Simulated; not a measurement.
## ZnCd3Te4 (P-4m2) at 2 levels of theory

One geometry, relaxed with PBE; plane waves with PAW potentials, scalar-relativistic. No spin polarisation. Gaps are the least over mesh and band path; pressure is positive in compression.

```cif
data_structure
_symmetry_space_group_name_H-M 'P 1'
_symmetry_Int_Tables_number 1
_cell_length_a 4.5959
_cell_length_b 4.5959
_cell_length_c 13.0605
_cell_angle_alpha 90.000
_cell_angle_beta 90.000
_cell_angle_gamma 90.000
_cell_volume 275.87
loop_
_atom_site_label
_atom_site_type_symbol
_atom_site_fract_x
_atom_site_fract_y
_atom_site_fract_z
_atom_site_occupancy
Zn1 Zn 0.50000 0.50000 0.50000 1
Cd1 Cd 0.00000 0.00000 0.74105 1
Cd2 Cd 0.50000 0.50000 0.00000 1
Cd3 Cd 0.00000 0.00000 0.25895 1
Te1 Te 0.50000 0.00000 0.87051 1
Te2 Te 0.00000 0.50000 0.12949 1
Te3 Te 0.50000 0.00000 0.38901 1
Te4 Te 0.00000 0.50000 0.61099 1
```

```tsv
level	cutoff (eV)	k mesh	gap (eV)	pressure (GPa)
PBE	420	6×6×2	0.64	0.0
```

Q: What comes out on the same cell with LDA?

A:
```json
{"level": "LDA", "cutoff (eV)": "420", "k mesh": "6×6×2", "gap (eV)": "0.39", "pressure (GPa)": "-3.7"}
```

Spin-orbit coupling matters for the bands of heavy elements and is left out.

The structure comes from a generated guess; another structure or a mixture of phases may lie lower.

Wall times with 8 atoms in the input, where recorded: PBE cell relaxation, 5.2 min; LDA single point, 9 min; PBE single point, 9.9 min. They ran on one thread of Intel Xeon at 2.5 GHz (Skylake/Cascade Lake). Each time covers all that its run computed. The hosts were shared with other jobs. The program was a development build.
